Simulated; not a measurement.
Method: DFT PBE, scalar-relativistic, plane waves, PAW. All cells share a 420 eV cutoff and Γ-centred k meshes spaced about 0.3 Å⁻¹ or finer (0.25 for metals, 2π included). No spin polarisation.

Temperature and zero-point effects are left out.

Compare these two cells of Na2Ta2AlSi, each relaxed at this level.

A.

```
Na Ta Al Si
1.0
     4.48601    0.00000    0.00000
    -2.24300    3.88500    0.00000
     0.00000    0.00000    6.96502
Na Ta Al Si
2 2 1 1
Direct
  0.33333 0.66667 0.84895
  0.66667 0.33333 0.15105
  0.33333 0.66667 0.40691
  0.66667 0.33333 0.59309
  0.00000 0.00000 0.00000
  0.00000 0.00000 0.50000
```

B.

```
Na Ta Al Si
1.0
     3.53948    0.00000    0.00000
     0.00000    3.53948    0.00000
     0.00000    0.00000   11.31828
Na Ta Al Si
2 2 1 1
Direct
  0.50000 0.00000 0.75543
  0.00000 0.50000 0.24457
  0.50000 0.00000 0.45631
  0.00000 0.50000 0.54369
  0.50000 0.50000 0.00000
  0.00000 0.00000 0.00000
```

Question: Which would you expect to be lower, and how large is the difference?

Answer: A is lower, by 25 meV/atom. A has space group P-3m1 (No. 164), 20.2 Å³/atom and no gap on its mesh; B has space group P-4m2 (No. 115), 23.6 Å³/atom and no gap. Counting Al, Na or Ta atoms around Si (for each partner element, those within 1.25 times its shortest distance or 1.15 times the sum of covalent radii, where it is the nearest in units of that sum or under 1.3; a plus sign parts groups by distance over the sum of covalent radii), A has Si 6+6 and B has Si 8. The denser one is the lower, and pressure would at first widen the difference. Even the lower one lies +0.57 eV/atom against the reference forms of the elements (uncorrected), so neither is stable at this level. In A, Na is surrounded by 3 Al at 2.80 Å, 4 Ta at 3.08–3.14 Å and 3 Na at 3.34 Å; around Ta lie 3 Si at 2.67 Å, 3 Ta at 2.90 Å and 4 Na at 3.08–3.14 Å; Al has 6 Na at 2.80 Å; around Si lie 6 Ta at 2.67 Å, 2 Al at 3.48 Å and 6 Na at 3.55 Å. In B, Na is surrounded by 2 Al at 3.29 Å, 2 Si at 3.29 Å, 5 Ta at 3.39–3.47 Å and 4 Na at 3.54 Å; Ta is surrounded by 4 Ta at 2.69 Å, 5 Na at 3.39–3.47 Å and 4 Ta at 3.54 Å; around Al lie 4 Si at 2.50 Å and 4 Na at 3.29 Å; Si is surrounded by 4 Al at 2.50 Å and 4 Na at 3.29 Å. Both come from trial cells of a structure search, whose lowest cell (P4mm, 22.3 Å³/atom) lies 0.62 eV/atom below the lower of the two.

The k mesh leaves some 4 meV/atom of noise in the energy of each metallic cell. Spin–orbit coupling, which can matter for Ta, is left out. Cells relaxed within their symmetry can be saddle points. Some types were kept out of the candidates beforehand, so the set may lack a known form.

Time and hardware: 3 of the runs behind this (PBE cell relaxation; inputs of 6 atoms) took 57 s to 2.3 min of wall time each, on 1 to 4 threads of Arm Neoverse V2. Launch command of the longest: `dft run input.yaml --threads 1 --pin off --max-ram 2560MiB --backend cpu --events-out ev --progress --plain --runs-dir out`. The hosts were shared, so the times are rough. The program was a development build.
